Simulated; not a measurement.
Theory: DFT PBE, scalar-relativistic, plane waves, PAW. Settings: cutoff 420 eV, Γ-centred meshes spaced at most about 0.3 Å⁻¹ (2π included), Gaussian smearing. No spin polarisation in the final relaxations.

These are static total energies at zero pressure.

Two forms of Sc3GaN4 were relaxed alike.

A.

Space group P-43m (No. 215). a = 4.809 Å, b = 4.809 Å, c = 4.809 Å, α = 90.00°, β = 90.00°, γ = 90.00°
```csv
atom,site,symmetry,x,y,z
Sc,3c,-42.m,0.5000,0.0000,0.5000
Ga,1a,-43m,0.0000,0.0000,0.0000
N,4e,.3m,0.7569,0.2431,0.2431
```

B.

Space group I4/mmm (No. 139). a = 4.480 Å, b = 4.480 Å, c = 8.883 Å, α = 90.00°, β = 90.00°, γ = 90.00°
```json
{"atom": "Sc", "site": "2b", "symmetry": "4/mmm", "x": "0.5000", "y": "0.5000", "z": "0.0000"}
{"atom": "Sc", "site": "4d", "symmetry": "-4m2", "x": "0.5000", "y": "0.0000", "z": "0.2500"}
{"atom": "Ga", "site": "2a", "symmetry": "4/mmm", "x": "0.0000", "y": "0.0000", "z": "0.0000"}
{"atom": "N", "site": "4e", "symmetry": "4mm", "x": "0.5000", "y": "0.5000", "z": "0.2514"}
{"atom": "N", "site": "4c", "symmetry": "mmm.", "x": "0.0000", "y": "0.5000", "z": "0.0000"}
```

Question: Which would you expect to be lower, and how large is the difference?

Answer: B is lower, by 117 meV/atom. A has Sc and Ga ordered on zinc blende sites, space group P-43m (No. 215), 13.9 Å³/atom and a gap of 1.94 eV on its mesh; B has Sc and Ga ordered on rock salt sites, space group I4/mmm (No. 139), 11.1 Å³/atom and a gap of 0.59 eV. Counting N atoms around Ga and Sc (those within 1.25 times the shortest such distance or 1.15 times the sum of covalent radii), A has Sc 4, Ga 4 and B has Sc 6, Ga 6. The denser one is the lower, and pressure would at first widen the difference. In A, Sc is surrounded by 4 N at 2.10 Å; Ga is surrounded by 4 N at 2.02 Å; N is surrounded by 1 Ga at 2.02 Å and 3 Sc at 2.10 Å. In B, Sc on a site of symmetry 4/mmm is surrounded by 6 N at 2.23–2.24 Å, 8 Sc at 3.15 Å and 4 Ga at 3.17 Å; Ga is surrounded by 6 N at 2.21–2.24 Å and 12 Sc at 3.15–3.17 Å; N on a site of symmetry 4mm is surrounded by 1 Ga at 2.21 Å and 5 Sc at 2.23–2.24 Å; 2 more sites not described. Both come from invented guesses. A third cell relaxed alike, in P4/mmm, lies 13 meV/atom below the lower of the two.

Kohn–Sham gaps at this level usually fall short of measured ones. Cells relaxed within their symmetry can be saddle points.

Time and hardware: 3 of the runs behind this (PBE cell relaxation; inputs of 8 atoms) took 26 to 57 s of wall time each, on one thread of Intel Xeon Platinum 8488C (Sapphire Rapids). Launch command: `dft run input.yaml --threads 1 --pin off --max-ram 2560MiB --backend cpu --events-out ev --progress --plain --runs-dir out`. The hosts were shared, so the times are rough. The program was a development build.
